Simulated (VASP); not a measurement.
Crystal: CuO.

```
Cu O
1.0
     2.83633    0.00000    0.00000
    -1.41816    2.45633    0.00000
     0.00000    0.00000    2.76811
Cu O
1 1
Direct
  0.00000 0.00000 0.00000
  0.66667 0.33333 0.50000
```

Measurements of this composition are mostly on another form, of space group No. 15.

```yaml
Program: VASP 6.6.1
Task: relaxation of cell and atoms
Functional: PBE
Potentials_or_basis: VASP PAW PBE potentials, release 64 (Cu, O_s)
Cutoff: 480 eV
k_mesh: 11 × 11 × 10
Occupations: fermi-dirac, width 0.05 eV
Spin: no spin polarisation
```

At the start: pressure -0.4 GPa; volume 9.64 Å³/atom.

Problem. Where does the relaxation end?

Solution. Over 5 steps the energy falls by 9.4 meV/atom and the volume is 9.69 Å³/atom (+0.5 %); space group P-6m2 (No. 187, to 0.05 Å).

Step by step:
| step | energy change (eV) | largest force (eV/Å) | pressure (GPa) | volume (Å³) |
| --- | --- | --- | --- | --- |
| 1 | 0.0000 | 0.0000 | -0.44 | 19.29 |
| 2 | -0.0162 | 0.0000 | 1.10 | 19.21 |
| 3 | -0.0176 | 0.0000 | 1.74 | 19.17 |
| 4 | -0.0185 | 0.0000 | -0.84 | 19.48 |
| 5 | -0.0188 | 0.0000 | -0.03 | 19.38 |

Final structure:
```xyz
2
Lattice="2.8837 0.0000 0.0000 -1.4419 2.4974 0.0000 0.0000 0.0000 2.6908" Properties=species:S:1:pos:R:3 pbc="T T T"
Cu    0.0000    0.0000    2.6908
O     1.4419    0.8325    1.3454
```

Caveat: an odd number of electrons without spin polarisation forces a metal; a magnetic or distorted state may lie lower; the run has no spin polarisation.

The PBE cell relaxation behind this (2 atoms in its input) needed 25 s on one MPI rank of Intel Xeon 6975P-C (Granite Rapids). Command: `mpirun -np 1 vasp_std > vasp.out`. The host was shared with other jobs.
